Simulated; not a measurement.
The calculation used an electronic-structure code, DFT PBE, scalar-relativistic, plane waves, PAW. All cells share a 420 eV cutoff and Γ-centred k meshes spaced at most about 0.3 Å⁻¹ (about 0.25 or finer for metals, 2π included). No spin polarisation.

Each guess is relaxed in cell and atoms at zero pressure, on a coarse mesh first where it starts far from rest and then on a converged one. The steps can't lower the symmetry of the start, but it can rise. Energies are static (0 K, no zero-point motion).

Two unrelaxed guesses for HfSi₂B₂:

Guess 1.

```
Hf Si B
1.0
     3.47212    0.00000    0.00000
    -1.73606    3.00694    0.00000
     0.00000    0.00000    6.77856
Hf Si B
1 2 2
Direct
  0.00000 0.00000 0.00000
  0.00000 0.00000 0.63645
  0.00000 0.00000 0.36355
  0.33333 0.66667 0.00000
  0.66667 0.33333 0.00000
```

Guess 2.

```
Hf Si B
1.0
     5.12088    0.00000    0.00000
     0.00000    5.12088    0.00000
     0.00000    0.00000    5.12088
Hf Si B
2 4 4
Direct
  0.00000 0.00000 0.00000
  0.50000 0.50000 0.50000
  0.75000 0.75000 0.75000
  0.25000 0.25000 0.75000
  0.25000 0.75000 0.25000
  0.75000 0.25000 0.25000
  0.25000 0.25000 0.25000
  0.75000 0.75000 0.25000
  0.75000 0.25000 0.75000
  0.25000 0.75000 0.75000
```

Question: Which guess leads to the lower structure, and by how much?

Answer: Guess 2 ends lower, by 0.32 eV/atom. Guess 1: P6/mmm at 14.2 Å³/atom → P6/mmm at 20.2 Å³/atom; Guess 2: Pn-3m at 13.4 Å³/atom → Pn-3m at 17.2 Å³/atom. The shortest distance is 2.21 Å (Si–Si) in the end of guess 1 and 2.41 Å (Hf–B and Hf–Si) in the end of guess 2. The end of guess 1 holds Si–Si pairs (shortest 2.21 Å); in the end of guess 2 the shortest Si–Si distance is 3.93 Å. End of guess 1. Conventional cell: a = 3.915 Å, c = 7.614 Å. Hf has 6 B at 2.26 Å and 2 Si at 2.70 Å; around Si lie 1 Si at 2.21 Å and 1 Hf at 2.70 Å; around B lie 3 B at 2.26 Å and 3 Hf at 2.26 Å. End of guess 2. Conventional cell: a = 5.563 Å. Around Hf lie 4 B at 2.41 Å and 4 Si at 2.41 Å; Si is surrounded by 2 Hf at 2.41 Å and 6 B at 2.78 Å; B is surrounded by 2 Hf at 2.41 Å and 6 Si at 2.78 Å.

Ends held by symmetry can be saddle points. Neither end is the lowest form computed: that has space group P-1 (No. 2) and lies 1.04 eV/atom below the better end. Even the lowest of the cells shown lies +1.01 eV/atom against the elements. These runs have no spin–orbit coupling, which can matter for Hf. Some structure types and database cells were kept out of the candidates from the start, so a known form may be missing.
